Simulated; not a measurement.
TiAl2C2: from a guess to a relaxed structure

Level of theory: DFT PBE, scalar-relativistic, plane waves, PAW. Cutoff 420 eV, Gaussian smearing, Γ-centred meshes. Cell and atoms relax first on a coarse mesh and then on a finer one. In between, the cell is made exact in the group found at 0.06 Å. In metals the finer mesh still leaves noise of several meV/atom or more. The steps can't lower the symmetry of their start. No spin polarisation in the relaxation; trial moments died out in a coarse test.

The guess for TiAl2C2 was made by a generator: random cell by space group and Wyckoff sites (Cmmm, No. 65). Lengths were set from tabulated atomic sizes, so they are only a guess.

```
Ti Al C
1.0
     1.94690   -2.51766    0.00000
     1.94690    2.51766    0.00000
     0.00000    0.00000    8.31615
Ti Al C
1 2 2
Direct
  0.00000 0.00000 0.50000
  0.50000 0.50000 0.61399
  0.50000 0.50000 0.38601
  0.68145 0.68145 0.00000
  0.31855 0.31855 0.00000
```

The zero of energy is the elements' standard structures at the same level; no fitted shifts are applied.

Q: What does it relax into?

A: The symmetry stays Cmmm (No. 65). The volume per atom stays near 16.3 Å³. The shortest distance goes from 1.41 Å (C–C) to 1.49 Å (C–C). The energy falls by about 2.7 eV/atom (the start's value is from the coarse mesh). The end is written in a standard setting, so origin, axes and order of atoms can differ from the start's. Conventional cell: a = 2.617 Å, b = 4.455 Å, c = 13.965 Å. Ti is surrounded by 6 Ti at 2.58–2.62 Å, 4 Al at 2.83 Å and 4 Al at 3.35 Å; around Al lie 6 Al at 2.58–2.62 Å, 2 Ti at 2.83 Å and 2 Ti at 3.35 Å; around C lie 3 C at 1.49–1.50 Å.

```
CELL_PARAMETERS angstrom
1.30828 -2.22754 0.00000
1.30828 2.22754 0.00000
0.00000 0.00000 13.96546
ATOMIC_POSITIONS crystal
Ti 0.00000 0.00000 0.50000
Al 0.50000 0.50000 0.67962
Al 0.50000 0.50000 0.32038
C 0.33333 0.66667 0.00000
C 0.66667 0.33333 0.00000
```

Q: How does it come out in energy, and is it a metal?

A: The energy over the elements is +0.23 eV/atom and the gap on the 16×16×4 mesh of the 5-atom cell is 0 eV (a metal).

A positive value: parting into the elements would lower its energy.

The last run used Gaussian smearing of 0.10 eV. Weakly bound directions are ill-defined at this level, which has no dispersion term. The reference form of C is held partly by dispersion forces, which this level lacks. A structure relaxed within its symmetry needn't be a true minimum. In all, the 4 runs took 6.3 min on 1 thread of Arm Neoverse V1, on a shared host. Another cell of TiAl2C2 relaxed alike, in P2_1/m, lies 0.38 eV/atom lower, so this cell isn't the stable form at this level.
